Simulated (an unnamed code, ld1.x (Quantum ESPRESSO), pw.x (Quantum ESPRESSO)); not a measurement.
## From atom to crystal: TM potential for Nb

Nb (Z = 41), norm-conserving Troullier–Martins (Kleinman–Bylander form), made with ld1.x (Quantum ESPRESSO) 7.5 (LDA (PW92), scalar-relativistic). Core [Kr], reference 4d5 5s0 5p0. Waves: 5s (bound, empty): rc 2.25 bohr; 5p (bound, empty): rc 3.20 bohr; 4d (bound): rc 1.70 bohr; 4f channel at 0.5 Ry: rc 3.45 bohr. Local part: the f channel. Core correction: Bessel-smoothed model core, default radius (core density twice the valence density).

Atomic tests: cutoffs needed: 40 Ry and 45 Ry (the cutoffs (Ry, on a coarse ladder) from which the occupation-weighted sum of valence levels, in a spherical-Bessel basis at the reference potential, stays within 10 and 1 mRy of its value at 400 Ry); ghost test: ghost state, extra bound levels that the all-electron valence spectrum of the same l lacks: s at -3.4 eV; a true bound ghost makes a file unfit for plane-wave use (spherical-Bessel basis up to 400 Ry, 20 bohr box); configuration tests: 5 of 9 tests not solved or not reliable.

Crystal test: bcc Nb in pw.x 7.5, no spin, 14³ k-points, Fermi–Dirac smearing 0.01 Ry, cutoffs 55/220 Ry. The reference is all-electron LAPW (unnamed code) with the same functional, mesh and smearing; V0 and B0 come from Birch–Murnaghan fits to the pressures at five volumes. Errors are pseudo minus all-electron; Δ is the rms difference of the E(V) curves that follow from these fits, minima aligned, over ±6 % about the mean V0. Mesh and smearing are coarse, so the numbers serve the comparison and aren't converged zero-temperature values; the lattice is a test structure that the element need not adopt.

```json
{"V (Å³/atom)": "16.348", "P all-electron (GPa)": "10.04", "P pseudo (GPa)": "2.01"}
{"V (Å³/atom)": "16.778", "P all-electron (GPa)": "4.51", "P pseudo (GPa)": "-2.05"}
{"V (Å³/atom)": "17.208", "P all-electron (GPa)": "-0.41", "P pseudo (GPa)": "-5.67"}
{"V (Å³/atom)": "17.638", "P all-electron (GPa)": "-4.80", "P pseudo (GPa)": "-8.90"}
{"V (Å³/atom)": "18.068", "P all-electron (GPa)": "-8.72", "P pseudo (GPa)": "-11.78"}
```

All-electron: a0 = 3.250 Å (V0 = 17.17 Å³/atom), B0 = 187.3 GPa.

Pseudopotential: mean pressure error (GPa): -5.40; a0 (Å): 3.211; a0 error (%): -1.21; B0 error (%): -16.4; Δ (meV/atom): 23.9. The largest radius (3.45 bohr) exceeds half the bond length (2.66 bohr), so the spheres overlap, which is one possible source of error among others. This is a poor potential for the solid. Note: ghost state, extra bound levels that the all-electron valence spectrum of the same l lacks: s at -3.4 eV. A true bound ghost makes a file unfit for plane-wave use. Atomic configuration tests: 5 of 9 tests not solved or not reliable. The logarithmic derivative shows an extra or strongly shifted pseudo pole above the reference energy (p near 1.91 Ry).

Question: At the middle volume, how do free energy and pressure move when the wave cutoff is lowered (ecutrho kept at four times it)?

Answer:

```tsv
cutoff (Ry)	shift of F (meV/atom)	shift of P (GPa)
25	+771.4	-19.96
33	+142.9	-6.05
44	+7.9	-0.68
```

Input at the middle volume:

```
&control
  calculation='scf', prefix='x', pseudo_dir='./', outdir='./tmp', tstress=.true., disk_io='none'
/
&system
  ibrav=0, nat=1, ntyp=1, ecutwfc=55, ecutrho=220, nbnd=9,
  occupations='smearing', smearing='fd', degauss=0.01
/
&electrons
  conv_thr=1e-09, mixing_beta=0.4, electron_maxstep=70
/
ATOMIC_SPECIES
Nb 1.0 Nb.UPF
CELL_PARAMETERS angstrom
  -1.62638541 1.62638541 1.62638541
  1.62638541 -1.62638541 1.62638541
  1.62638541 1.62638541 -1.62638541
ATOMIC_POSITIONS crystal
Nb 0.0000 0.0000 0.0000
K_POINTS automatic
14 14 14 0 0 0
```

```bash
pw.x < Nb.scf.in > Nb.scf.out
```

Lines of the output:

```
Message from routine setup:
     using ibrav=0 with symmetry is DISCOURAGED, use correct ibrav instead
     lattice parameter (alat)  =       5.3233  a.u.
     unit-cell volume          =     116.1253 (a.u.)^3
     number of electrons       =         5.00
     number of Kohn-Sham states=            9
     kinetic-energy cutoff     =      55.0000  Ry
     charge density cutoff     =     220.0000  Ry
     scf convergence threshold =      1.0E-09
     Exchange-correlation= PW
     number of k points=   104  Fermi-Dirac smearing, width (Ry)=  0.0100
     iteration #  1     ecut=    55.00 Ry     beta= 0.40
     total energy              =     -27.17192675 Ry
     estimated scf accuracy    <       0.20206611 Ry
     iteration #  2     ecut=    55.00 Ry     beta= 0.40
     total energy              =     -27.12543285 Ry
     estimated scf accuracy    <       0.47203785 Ry
     iteration #  3     ecut=    55.00 Ry     beta= 0.40
     total energy              =     -27.18995929 Ry
     estimated scf accuracy    <       0.07891994 Ry
     iteration #  4     ecut=    55.00 Ry     beta= 0.40
     total energy              =     -27.19754064 Ry
     estimated scf accuracy    <       0.00018172 Ry
     iteration #  5     ecut=    55.00 Ry     beta= 0.40
     c_bands:  2 eigenvalues not converged
     c_bands:  1 eigenvalues not converged
     c_bands:  1 eigenvalues not converged
     c_bands:  1 eigenvalues not converged
     c_bands:  1 eigenvalues not converged
     c_bands:  1 eigenvalues not converged
     total energy              =     -27.19772338 Ry
     estimated scf accuracy    <       0.00079795 Ry
     iteration #  6     ecut=    55.00 Ry     beta= 0.40
     total energy              =     -27.19778916 Ry
     estimated scf accuracy    <       0.00001514 Ry
     iteration #  7     ecut=    55.00 Ry     beta= 0.40
     total energy              =     -27.19773240 Ry
     estimated scf accuracy    <       0.00054811 Ry
     iteration #  8     ecut=    55.00 Ry     beta= 0.40
     total energy              =     -27.19777194 Ry
     estimated scf accuracy    <       0.00000104 Ry
     [... 3 iterations left out ...]
     iteration # 12     ecut=    55.00 Ry     beta= 0.40
     total energy              =     -27.19777267 Ry
     estimated scf accuracy    <       0.00000106 Ry
     iteration # 13     ecut=    55.00 Ry     beta= 0.40
     total energy              =     -27.19777245 Ry
     estimated scf accuracy    <       0.00000913 Ry
     iteration # 14     ecut=    55.00 Ry     beta= 0.40
     total energy              =     -27.19777231 Ry
     estimated scf accuracy    <       0.00000498 Ry
     iteration # 15     ecut=    55.00 Ry     beta= 0.40
     total energy              =     -27.19777216 Ry
     estimated scf accuracy    <       0.00000320 Ry
     iteration # 16     ecut=    55.00 Ry     beta= 0.40
     total energy              =     -27.19777217 Ry
     estimated scf accuracy    <       0.00000180 Ry
     iteration # 17     ecut=    55.00 Ry     beta= 0.40
     total energy              =     -27.19777185 Ry
     estimated scf accuracy    <       0.00000177 Ry
     iteration # 18     ecut=    55.00 Ry     beta= 0.40
     total energy              =     -27.19777197 Ry
     estimated scf accuracy    <          1.2E-09 Ry
     iteration # 19     ecut=    55.00 Ry     beta= 0.40
     the Fermi energy is    11.2368 ev
!    total energy              =     -27.19777197 Ry
     estimated scf accuracy    <          8.3E-10 Ry
     smearing contrib. (-TS)   =      -0.01426624 Ry
     The total energy is F=E-TS. E is the sum of the following terms:
     one-electron contribution =       8.70367001 Ry
     hartree contribution      =       0.17610046 Ry
     xc contribution           =     -21.26205353 Ry
     ewald contribution        =     -14.80122267 Ry
     convergence has been achieved in  19 iterations
          total   stress  (Ry/bohr**3)                   (kbar)     P=      -56.74
     Message from routine punch:
     Nothing written, as per user request (disk_io='none')
```

The 8 pw.x runs together took about 60 s on one core of a shared server CPU.
